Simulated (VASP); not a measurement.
# YN in VASP: work function with PBE+D3(BJ)

Aim: the work function of YN with PBE+D3(BJ).

Program: VASP 6.6.1. These are calculated values, not measurements. Logs are shortened: lines on timing, memory, paths and dates and some standing lists are left out, and cuts for length are marked.

## (1) Starting point

The cell holds a slab with vacuum, 12 atoms: a = 3.441 Å, b = 3.441 Å, c = 26.166 Å, α = 90.00°, β = 90.00°, γ = 90.00°.

The cell was built by a generator and needn't be a form met in nature.

## (2) Work function, PBE+D3(BJ)

Contents of INCAR:

```
  ALGO = Normal
  DIPOL = 0.5 0.5 0.500
  EDIFF = 1E-6
  ENCUT = 520
  GGA = PE
  IDIPOL = 3
  ISIF = 2
  ISMEAR = 0
  IVDW = 12
  KPAR = 4
  LASPH = T
  LCHARG = T
  LDIPOL = T
  LREAL = F
  LVACPOTAV = T
  LVHAR = T
  LWAVE = F
  NELM = 100
  PREC = Accurate
  SIGMA = 0.03
```

Contents of KPOINTS:

```
k-points
0
Gamma
  8 8 1
```

Contents of POSCAR:

```
YN                                      
1.0
    3.4409937400      0.0000000000      0.0000000000
    0.0000000000      3.4409937400      0.0000000000
    0.0000000000      0.0000000000     26.1657500000
  Y               N             
     6     6
Direct
     0.0000000000000000    0.0000000000000000    0.2692288720314696
     0.5000000000000000    0.5000000000000000    0.3603841081210555
     1.0000000000000000    1.0000000000000000    0.4534716563949782
     0.5000000000000000    0.5000000000000000    0.5465283436050218
     0.0000000000000000    0.0000000000000000    0.6396158918789445
     0.5000000000000000    0.5000000000000000    0.7307711279685305
     0.5000000000000000    0.5000000000000000    0.2707922222434366
     0.0000000000000000    1.0000000000000000    0.3595275716232004
     0.5000000000000000    0.5000000000000000    0.4537667245483995
     0.0000000000000000    0.0000000000000000    0.5462332754516006
     0.5000000000000000    0.5000000000000000    0.6404724283767996
     0.0000000000000000    0.0000000000000000    0.7292077777565632
```

Potentials or basis: VASP PAW PBE potentials, release 64 (Y_sv, N).

Launch:

```console
$ cat potpaw_PBE.64/Y_sv/POTCAR potpaw_PBE.64/N/POTCAR > POTCAR
$ mpirun -np 4 vasp_std > vasp.out
```

OUTCAR:

```text
EDIFF = 1E-6
   ENCUT = 520
   GGA = PE
   ISIF = 2
   ISMEAR = 0
   IVDW = 12
   LASPH = T
   LREAL = F
   NELM = 100
   PREC = Accurate
 IVDW          = 12

 ion  position               nearest neighbor table
   1  0.000  0.000  0.269-   8 2.36   7 2.43   7 2.43   7 2.43   7 2.43   2 3.41   2 3.41   2 3.41
                             2 3.41
   2  0.500  0.500  0.360-   7 2.34   8 2.43   8 2.43   8 2.43   8 2.43   9 2.44   1 3.41   1 3.41
                             1 3.41   1 3.41   3 3.44   3 3.44   3 3.44   3 3.44
   3  0.000  0.000  0.453-  10 2.43   9 2.43   9 2.43   9 2.43   9 2.43   8 2.46   4 3.44   4 3.44
                             4 3.44   4 3.44   2 3.44   2 3.44   2 3.44   2 3.44
   4  0.500  0.500  0.547-   9 2.43  10 2.43  10 2.43  10 2.43  10 2.43  11 2.46   3 3.44   3 3.44
                             3 3.44   3 3.44   5 3.44   5 3.44   5 3.44   5 3.44
   5  0.000  0.000  0.640-  12 2.34  11 2.43  11 2.43  11 2.43  11 2.43  10 2.44   6 3.41   6 3.41
                             6 3.41   6 3.41   4 3.44   4 3.44   4 3.44   4 3.44
   6  0.500  0.500  0.731-  11 2.36  12 2.43  12 2.43  12 2.43  12 2.43   5 3.41   5 3.41   5 3.41
                             5 3.41
   7  0.500  0.500  0.271-   2 2.34   1 2.43   1 2.43   1 2.43   1 2.43
   8  0.000  0.000  0.360-   1 2.36   2 2.43   2 2.43   2 2.43   2 2.43   3 2.46
   9  0.500  0.500  0.454-   4 2.43   3 2.43   3 2.43   3 2.43   3 2.43   2 2.44
  10  0.000  0.000  0.546-   3 2.43   4 2.43   4 2.43   4 2.43   4 2.43   5 2.44
  11  0.500  0.500  0.640-   6 2.36   5 2.43   5 2.43   5 2.43   5 2.43   4 2.46
  12  0.000  0.000  0.729-   5 2.34   6 2.43   6 2.43   6 2.43   6 2.43

  LATTYP: Found a simple tetragonal cell.
 ALAT       =     3.4409937400
 C/A-ratio  =     7.6041260104

  Lattice vectors:

 A1 = (   3.4409937400,   0.0000000000,   0.0000000000)
 A2 = (   0.0000000000,   3.4409937400,   0.0000000000)
 A3 = (   0.0000000000,   0.0000000000,  26.1657500000)

Analysis of symmetry for initial positions (statically):
=====================================================================
 Subroutine PRICEL returns:
 Original cell was already a primitive cell.

 Routine SETGRP: Setting up the symmetry group for a
 simple tetragonal supercell.

 Subroutine GETGRP returns: Found 16 space group operations
 (whereof  8 operations were pure point group operations)
 out of a pool of 16 trial point group operations.

The static configuration has the point symmetry C_4v.
 The point group associated with its full space group is D_4h.

Analysis of symmetry for dynamics (positions and initial velocities):
=====================================================================
 Subroutine PRICEL returns:
 Original cell was already a primitive cell.

 Routine SETGRP: Setting up the symmetry group for a
 simple tetragonal supercell.

 Subroutine GETGRP returns: Found 16 space group operations
 (whereof  8 operations were pure point group operations)
 out of a pool of 16 trial point group operations.

The dynamic configuration has the point symmetry C_4v.
 The point group associated with its full space group is D_4h.

 Subroutine INISYM returns: Found 16 space group operations
 (whereof  8 operations are pure point group operations),
 and found     1 'primitive' translations

----------------------------------------------------------------------------------------

                                     Primitive cell

  volume of cell :     309.8139

  direct lattice vectors                    reciprocal lattice vectors
     3.440993740  0.000000000  0.000000000     0.290613723  0.000000000  0.000000000
     0.000000000  3.440993740  0.000000000     0.000000000  0.290613723  0.000000000
     0.000000000  0.000000000 26.165750000     0.000000000  0.000000000  0.038217899

  length of vectors
     3.440993740  3.440993740 26.165750000     0.290613723  0.290613723  0.038217899

  position of ions in fractional coordinates (direct lattice)
     0.000000000  0.000000000  0.269228872
     0.500000000  0.500000000  0.360384108
     0.000000000  0.000000000  0.453471656
     0.500000000  0.500000000  0.546528344
     0.000000000  0.000000000  0.639615892
     0.500000000  0.500000000  0.730771128
     0.500000000  0.500000000  0.270792222
     0.000000000  0.000000000  0.359527572
     0.500000000  0.500000000  0.453766725
     0.000000000  0.000000000  0.546233275
     0.500000000  0.500000000  0.640472428
     0.000000000  0.000000000  0.729207778

  ion indices of the primitive-cell ions
   primitive index   ion index
                 1           1
                 2           2
                 3           3
                 4           4
                 5           5
                 6           6
                 7           7
                 8           8
                 9           9
                10          10
                11          11
                12          12

----------------------------------------------------------------------------------------

 KPOINTS: k-points

Automatic generation of k-mesh.
 Grid dimensions read from file:
 generate k-points for:    8    8    1

 Generating k-lattice:

  Cartesian coordinates                     Fractional coordinates (reciprocal lattice)
     0.036326715  0.000000000  0.000000000     0.125000000  0.000000000  0.000000000
     0.000000000  0.036326715  0.000000000     0.000000000  0.125000000  0.000000000
     0.000000000  0.000000000  0.038217899     0.000000000  0.000000000  1.000000000

  Length of vectors
     0.036326715  0.036326715  0.038217899

  Shift w.r.t. Gamma in fractional coordinates (k-lattice)
     0.000000000  0.000000000  0.000000000

 Subroutine IBZKPT returns following result:
 ===========================================

 Found     15 irreducible k-points:

 Following reciprocal coordinates:
            Coordinates               Weight
  0.000000  0.000000  0.000000      1.000000
  0.125000  0.000000  0.000000      4.000000
  0.250000  0.000000  0.000000      4.000000
  0.375000  0.000000  0.000000      4.000000
  0.500000  0.000000  0.000000      2.000000
  0.125000  0.125000  0.000000      4.000000
  0.250000  0.125000  0.000000      8.000000
  0.375000  0.125000  0.000000      8.000000
  0.500000  0.125000  0.000000      4.000000
  0.250000  0.250000  0.000000      4.000000
  0.375000  0.250000  0.000000      8.000000
  0.500000  0.250000  0.000000      4.000000
  0.375000  0.375000  0.000000      4.000000
  0.500000  0.375000  0.000000      4.000000
  0.500000  0.500000  0.000000      1.000000
   k-points           NKPTS =     15   k-points in BZ     NKDIM =     15   number of bands    NBANDS=     57
   number of dos      NEDOS =    301   number of ions     NIONS =     12
   total plane-waves  NPLWV = 153664
   dimension x,y,z NGX =    28 NGY =   28 NGZ =  196
   dimension x,y,z NGXF=    56 NGYF=   56 NGZF=  392
   ions per type =               6   6
   NGX,Y,Z   is equivalent  to a cutoff of  13.53, 13.53, 12.45 a.u.
   NGXF,Y,Z  is equivalent  to a cutoff of  27.06, 27.06, 24.91 a.u.
 SYSTEM =  unknown system
   PREC   = accura    normal or accurate (medium, high low for compatibility)
   ISTART =      0    job   : 0-new  1-cont  2-samecut
   ICHARG =      2    charge: 1-file 2-atom 10-const
   ISPIN  =      1    spin polarized calculation?
   LNONCOLLINEAR =      F non collinear calculations
   LSORBIT =      F    spin-orbit coupling
   LASPH  =      T    aspherical Exc in radial PAW
   ENCUT  =  520.0 eV  38.22 Ry    6.18 a.u.   6.40  6.40 48.65*2*pi/ulx,y,z
   NELM   =    100;   NELMIN=  2; NELMDL= -5     # of ELM steps
   EDIFF  = 0.1E-05   stopping-criterion for ELM
   LREAL  =      F    real-space projection
   EDIFFG = 0.1E-04   stopping-criterion for IOM
   NSW    =      0    number of steps for IOM
   IBRION =     -1    ionic relax: 0-MD 1-quasi-New 2-CG
   NFREE  =      0    steps in history (QN), initial steepest desc. (CG)
   ISIF   =      2    stress and relaxation
   ISYM   =      2    0-nonsym 1-usesym 2-fastsym
   POTIM  = 0.5000    time-step for ionic-motion
   TEBEG  =    0.0;   TEEND  =   0.0 temperature during run
   PSTRESS=    0.0 pullay stress
   NELECT =      96.0000    total number of electrons
   NUPDOWN=      -1.0000    fix difference up-down
   EMIN   =  10.00;   EMAX   =-10.00  energy-range for DOS
   EFERMI =   0.00;   METHOD = LEGACY
   ISMEAR =     0;   SIGMA  =   0.03  broadening in eV -4-tet -1-fermi 0-gaus
   EFERMI_NEDOS =   21; number of points for ismear=-14 and -15
   IALGO  =     38    algorithm
   IMIX   =      4    mixing-type and parameters
     AMIX     =   0.40;   BMIX     =  1.00
     AMIX_MAG =   1.60;   BMIX_MAG =  1.00
  volume/ion in A,a.u.               =      25.82       174.23
  Fermi-wavevector in a.u.,A,eV,Ry     =   1.107809  2.093456 16.697627  1.227241
  Thomas-Fermi vector in A             =   2.244328
   LORBIT       =      0    0 simple, 1 ext, 2 COOP (PROOUT), +10 PAW based schemes
   GGA     = PE    functional components
   LHFCALC =     F    Hartree Fock is set to
   AEXX    =    0.0000 exact exchange contribution
   IVDW    =    12    specifies the selected vdW correction
   LEPSILON=     F    determine dielectric tensor
   LRPA    =     F    only Hartree local field effects (RPA)
 non-spin polarized calculation
 Gauss-broadening in eV      SIGMA  =   0.03
  energy-cutoff  :      520.00
  volume of cell :      309.81
 maximum number of plane-waves:      8364
 NGX is ok and might be reduce to    28
   NGX = 13   NGY = 13   NGZ = 97

 number of electron      95.9999988 magnetization

 dipolmoment           0.000000      0.000000      0.000000 electrons x Angstroem

 Free energy of the ion-electron system (eV)
  ---------------------------------------------------
  ext. energy  EPLUGINS =         0.00000000
  ---------------------------------------------------
  free energy    TOTEN  =      -107.90776319 eV

  energy without entropy =     -107.90776247  energy(sigma->0) =     -107.90776283

 E-fermi :   1.1109     XC(G=0):  -6.9473

 val. band max:        1.0299398121   @ k =   0.0000   0.0000   0.0000
 cond. band min:       1.1880596039   @ k =   0.0000   0.0000   0.0000
 fundamental gap:      0.1581197918
 Fermi energy:         1.1108535018

 k-point     1 :       0.0000    0.0000    0.0000
  band No.  band energies     occupation
      1     -40.1630      2.00000
      2     -40.1630      2.00000
      3     -39.8603      2.00000
      4     -39.7812      2.00000
      5     -39.6240      2.00000
      6     -39.6200      2.00000
[... 49 lines left out ...]
     56       3.9030      0.00000
     57       4.3862      0.00000

 k-point     2 :       0.1250    0.0000    0.0000
  band No.  band energies     occupation
      1     -40.1564      2.00000
      2     -40.1564      2.00000
      3     -39.8500      2.00000
      4     -39.7763      2.00000
      5     -39.6192      2.00000
      6     -39.6160      2.00000
[... 49 lines left out ...]
     56       4.3772      0.00000
     57       4.4011      0.00000
[... 718 lines left out ...]
     56       5.3219      0.00000
     57       6.1123      0.00000

 k-point    15 :       0.5000    0.5000    0.0000
  band No.  band energies     occupation
      1     -40.0793      2.00000
      2     -40.0793      2.00000
      3     -39.7275      2.00000
      4     -39.7275      2.00000
      5     -39.5509      2.00000
      6     -39.5509      2.00000
[... 49 lines left out ...]
     56       5.1916      0.00000
     57       6.3317      0.00000

------------------------ aborting loop because EDIFF is reached ----------------------------------------

 Edisp (eV)   -3.29827

 E8    (eV) :    -1.5596

  FORCE on cell =-STRESS in cart. coord.  units (eV):
  Direction    XX          YY          ZZ          XY          YZ          ZX
  --------------------------------------------------------------------------------------
  -------------------------------------------------------------------------------------
  Total      -3.12571    -3.12571    -0.19438     0.00000     0.00000     0.00000
  in kB     -16.16435   -16.16435    -1.00522     0.00000     0.00000     0.00000
  external pressure =      -11.11 kB  Pullay stress =        0.00 kB

 VOLUME and BASIS-vectors are now :
 -----------------------------------------------------------------------------
  energy-cutoff  :      520.00
  volume of cell :      309.81
      direct lattice vectors                 reciprocal lattice vectors
     3.440993740  0.000000000  0.000000000     0.290613723  0.000000000  0.000000000
     0.000000000  3.440993740  0.000000000     0.000000000  0.290613723  0.000000000
     0.000000000  0.000000000 26.165750000     0.000000000  0.000000000  0.038217899

 POSITION                                       TOTAL-FORCE (eV/Angst)
 -----------------------------------------------------------------------------------
      0.00000      0.00000      7.04458         0.000000      0.000000      0.007541
      1.72050      1.72050      9.42972         0.000000      0.000000     -0.003567
      0.00000      0.00000     11.86543         0.000000     -0.000000      0.005870
      1.72050      1.72050     14.30032        -0.000000      0.000000     -0.005870
      0.00000      0.00000     16.73603         0.000000     -0.000000      0.003567
      1.72050      1.72050     19.12117         0.000000     -0.000000     -0.007541
      1.72050      1.72050      7.08548         0.000000      0.000000     -0.000118
      0.00000      0.00000      9.40731         0.000000      0.000000     -0.001961
      1.72050      1.72050     11.87315         0.000000     -0.000000      0.002015
      0.00000      0.00000     14.29260         0.000000      0.000000     -0.002015
      1.72050      1.72050     16.75844         0.000000     -0.000000      0.001961
      0.00000      0.00000     19.08027         0.000000     -0.000000      0.000118
 -----------------------------------------------------------------------------------
    total drift:                                0.000000      0.000000      0.000000

  FREE ENERGIE OF THE ION-ELECTRON SYSTEM (eV)
  ---------------------------------------------------
  free  energy   TOTEN  =      -111.2060317378 eV

  energy  without entropy=     -111.2060310197  energy(sigma->0) =     -111.20603138

 vacuum level on the upper side and lower side of the slab         4.221         4.221
```

Run time: 2.9 min. Hardware: 4 MPI ranks of Intel Xeon Platinum 8559C (Emerald Rapids), shared host; peak memory 0.49 GiB.

Results:

```yaml
Free_energy: -111.2060 eV
Largest_force: 0.008 eV/Å
Band_gap_on_the_k_mesh: 0.16 eV, direct
Dispersion_energy_per_atom: -0.275 eV
Ionisation_potential_of_the_upper_face: 3.19 eV
```

Forces in eV/Å, atoms in the order of the input:
```
Y    0.000  0.000  0.008
Y    0.000  0.000 -0.004
Y    0.000  0.000  0.006
Y    0.000  0.000 -0.006
Y    0.000  0.000  0.004
Y    0.000  0.000 -0.008
N    0.000  0.000  0.000
N    0.000  0.000 -0.002
N    0.000  0.000  0.002
N    0.000  0.000 -0.002
N    0.000  0.000  0.002
N    0.000  0.000  0.000
```

Levels at points of the mesh, in eV from the valence-band top:
| k point | band 44 | band 45 | band 46 | band 47 | band 48 | band 49 | band 50 | band 51 | band 52 | band 53 |
| --- | --- | --- | --- | --- | --- | --- | --- | --- | --- | --- |
| (0.00, 0.00, 0.00) | -0.40 | -0.07 | -0.07 | 0.00 | 0.00 | 0.16 | 0.48 | 0.96 | 1.63 | 1.77 |
| (0.50, 0.00, 0.00) | -1.97 | -1.90 | -1.90 | -1.51 | -1.51 | 3.44 | 3.44 | 4.42 | 4.42 | 4.64 |
| (0.50, 0.50, 0.00) | -0.96 | -0.52 | -0.52 | -0.42 | -0.42 | 0.66 | 0.66 | 1.68 | 1.68 | 2.83 |

PBE gaps usually lie below the measured ones, often by a third to a half.
